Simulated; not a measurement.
## Co started on a Sr site in rocksalt SrO, 64 atoms, charge 0

The calculation used an electronic-structure code, DFT, PBEsol, PAW, plane waves.

Command:

```sh
dft run in.yaml --threads 8 --pin off --max-ram 118750MiB --runs-dir r --events-out ev --progress --plain --backend cuda --devices 0, --max-vram 170GiB
```

The input less its lattice and atoms (starting moments on atoms near the defect: 1 μB in all):

```yaml
crystal:
  symmetry: { detect: false }
kpoints:
  mp_grid: { grid: [1, 1, 1], shift: [0.25, 0.25, 0.25] }
hamiltonian:
  xc: pbesol
magnetization:
  spin_polarized: true
  initial_magnetization: 1
  spin_locking: { lock_magnetization: hard }
scf:
  occupations: { method: fermi_dirac, width: 0.01 }
relax:
  f_tol: 0.03
  max_steps: 80
  escape_saddle: false
  adjacent_minimum: "off"
output:
  forces: true
  eigenvalues: true
  populations: true
```

Start:

```
O Sr Co
1.0
    10.24549    0.00000    0.00000
     0.00000   10.24549    0.00000
     0.00000    0.00000   10.24549
O Sr Co
32 31 1
Cartesian
  2.5715 10.2372 0.0037
  2.5706 10.2037 5.1404
  2.5527 5.1259 10.2413
  2.5502 5.1232 5.1042
  7.6991 10.2300 0.0115
  7.6896 10.2352 5.1128
  7.6857 5.0955 10.2216
  7.7153 5.1121 5.1122
  10.2183 2.5397 10.2356
  0.0105 2.5490 5.1222
  0.0102 7.6490 0.0219
  0.0348 7.6996 5.1247
  5.1352 2.5548 10.2226
  5.1166 2.5773 5.1054
  5.1069 7.6789 10.2377
  5.1553 7.6690 5.1236
  0.0322 0.0209 2.5501
  0.0101 0.0658 7.6741
  10.2413 5.1085 2.5795
  10.2407 5.1396 7.6631
  5.1149 10.2452 2.5345
  5.1747 0.0353 7.7329
  5.1182 5.1350 2.5721
  5.1381 5.1436 7.6744
  2.5545 2.5142 2.5411
  2.5567 2.5510 7.6786
  2.5782 7.6674 2.5762
  2.5966 7.6817 7.6929
  7.6937 2.5775 2.5699
  7.6956 2.6027 7.6505
  7.6852 7.6929 2.5888
  7.6873 7.6306 7.6698
  0.0120 0.0198 0.0187
  0.0119 0.0030 5.0840
  10.2311 5.1552 10.2355
  10.2119 5.1361 5.1439
  5.1067 10.2445 10.2315
  5.1396 10.2304 5.1379
  5.1200 5.1101 10.2292
  2.5335 2.5539 10.2363
  2.5922 2.5395 5.1314
  2.5520 7.6602 0.0160
  2.5666 7.6682 5.1109
  7.6813 2.5393 10.2280
  7.6943 2.5688 5.1283
  7.7043 7.7038 10.2415
  7.6589 7.6551 5.1159
  2.5542 10.2234 2.5439
  2.5452 0.0072 7.7102
  2.5730 5.1295 2.5880
  2.5566 5.1006 7.6784
  7.6643 10.2380 2.5435
  7.6898 0.0140 7.6874
  7.6747 5.1465 2.5286
  7.6626 5.1081 7.6657
  10.2441 2.5509 2.5518
  0.0386 2.5536 7.6589
  0.0227 7.6916 2.5533
  10.2322 7.6799 7.6614
  5.0886 2.5812 2.5960
  5.0947 2.5781 7.6953
  5.0903 7.6807 2.5798
  5.0956 7.6919 7.7290
  5.0747 5.1078 5.1079
```

Steps:

```
 step  energy less the first (eV)  largest force component (eV/Å)
start                       0.000                           0.590
    1                      -0.450                           0.423
    2                      -0.587                           0.293
    3                      -0.650                           0.405
    4                      -0.721                           0.515
    5                      -0.788                           1.000
    6                      -1.044                           0.465
    7                      -1.244                           0.420
    8                      -1.390                           0.247
    9                      -1.390                           0.137
   10                      -1.398                           0.211
   11                      -1.405                           0.033
   12                      -1.406                           0.018
```

A structure on the way, about -0.59 eV from the start:

```
O Sr Co
1.0
    10.24549    0.00000    0.00000
     0.00000   10.24549    0.00000
     0.00000    0.00000   10.24549
O Sr Co
32 31 1
Cartesian
  2.5667 10.2432 10.2426
  2.5983 10.2414 5.1250
  2.5861 5.1179 10.2397
  2.7216 5.1127 5.1157
  7.6868 10.2372 0.0004
  7.6511 10.2436 5.1225
  7.6595 5.1186 0.0032
  7.6572 5.1200 5.1173
  0.0011 2.5536 10.2450
  0.0035 2.5753 5.1204
  10.2445 7.6684 0.0043
  0.0169 7.6634 5.1264
  5.1227 2.5871 10.2334
  5.1082 2.7651 5.1136
  5.1232 7.6556 10.2355
  5.1155 7.5192 5.1188
  0.0085 10.2442 2.5630
  0.0072 0.0053 7.6819
  0.0047 5.1230 2.5774
  0.0141 5.1318 7.6568
  5.1283 10.2430 2.5935
  5.1331 0.0051 7.6573
  5.1123 5.1170 2.7044
  5.1163 5.1192 7.5716
  2.5719 2.5612 2.5609
  2.5654 2.5644 7.6753
  2.5710 7.6727 2.5657
  2.5747 7.6815 7.6836
  7.6790 2.5608 2.5595
  7.6797 2.5654 7.6728
  7.6827 7.6783 2.5654
  7.6931 7.6823 7.6819
  10.2448 10.2453 0.0014
  10.2437 10.2406 5.1177
  10.2425 5.1225 10.2386
  0.0042 5.1196 5.1194
  5.1190 0.0020 10.2404
  5.1210 10.2394 5.1233
  5.1220 5.1193 10.2445
  2.5614 2.5676 0.0011
  2.5968 2.6076 5.1217
  2.5601 7.6737 10.2426
  2.6017 7.6386 5.1240
  7.6826 2.5648 10.2424
  7.6434 2.6208 5.1204
  7.6803 7.6827 10.2414
  7.6356 7.6199 5.1207
  2.5672 0.0014 2.5622
  2.5596 10.2421 7.6799
  2.5974 5.1216 2.6029
  2.6034 5.1228 7.6401
  7.6762 10.2417 2.5643
  7.6813 10.2452 7.6748
  7.6469 5.1193 2.6090
  7.6407 5.1207 7.6326
  10.2417 2.5655 2.5631
  10.2442 2.5584 7.6765
  10.2419 7.6764 2.5641
  10.2414 7.6783 7.6753
  5.1258 2.6114 2.6006
  5.1223 2.6091 7.6429
  5.1205 7.6303 2.5993
  5.1215 7.6276 7.6447
  5.0082 5.0860 5.0911
```

End:

```
O Sr Co
1.0
    10.24549    0.00000    0.00000
     0.00000   10.24549    0.00000
     0.00000    0.00000   10.24549
O Sr Co
32 31 1
Cartesian
  2.5612 10.2328 10.2349
  2.5730 0.0121 5.1114
  2.5745 5.1103 0.0199
  2.8293 5.0545 5.0927
  7.6824 0.0023 0.0015
  7.6832 0.0570 5.1212
  7.6934 5.1218 0.0566
  7.9633 5.1348 5.1373
  10.2362 2.5574 10.2338
  0.0114 2.5681 5.1113
  0.0057 7.6799 0.0028
  0.0585 7.6860 5.1222
  5.1140 2.5684 0.0101
  5.0528 2.8538 5.0588
  5.1251 7.6881 0.0554
  5.1324 7.9475 5.1302
  10.2377 10.2331 2.5586
  0.0042 0.0022 7.6795
  0.0242 5.1103 2.5726
  0.0603 5.1218 7.6893
  5.1141 0.0149 2.5713
  5.1240 0.0577 7.6811
  5.0960 5.0630 2.8178
  5.1416 5.1370 7.9628
  2.5278 2.5246 2.5247
  2.5659 2.5628 7.6552
  2.5700 7.6465 2.5669
  2.5827 7.6678 7.6686
  7.6562 2.5637 2.5639
  7.6668 2.5798 7.6641
  7.6725 7.6688 2.5801
  7.6835 7.6821 7.6802
  10.2346 10.2318 10.2318
  10.2247 10.2244 5.1269
  10.2258 5.1264 10.2225
  0.0662 5.1406 5.1449
  5.1297 10.2244 10.2215
  5.1420 0.0546 5.1401
  5.1485 5.1420 0.0651
  2.5485 2.5445 10.2221
  2.5070 2.5094 5.1009
  2.5760 7.6777 10.2390
  2.6531 7.6923 5.1211
  7.6809 2.5730 10.2378
  7.6951 2.6574 5.1172
  7.6760 7.6722 0.0062
  7.6298 7.6228 5.1313
  2.5494 10.2231 2.5465
  2.5751 10.2397 7.6778
  2.5043 5.0952 2.4983
  2.6598 5.1182 7.6939
  7.6804 10.2398 2.5724
  7.6735 0.0074 7.6710
  7.6956 5.1191 2.6556
  7.6277 5.1317 7.6257
  10.2253 2.5449 2.5460
  10.2410 2.5728 7.6778
  10.2423 7.6774 2.5730
  0.0092 7.6718 7.6730
  5.1029 2.5095 2.5009
  5.1194 2.6587 7.6922
  5.1244 7.6910 2.6504
  5.1342 7.6222 7.6272
  4.5779 4.5907 4.5744
```

The calculation finished and met its thresholds.

Time: 26 s of wall time on one NVIDIA GB200 with 8 processor threads, on a host shared with other runs; peak host memory 2.3 GiB.

Q: How much energy did the relaxation gain, and which atom moved most?

A: 1.41 eV in 12 steps, from a start with small random displacements; atom 64 (Co) moved 0.89 Å, the median atom 0.05 Å (drift of the whole cell removed).

The moment started at 1 μB and ended at 1.0 μB; no other spin state is shown. The one k point has no symmetry partners, which can distort the end along one axis.
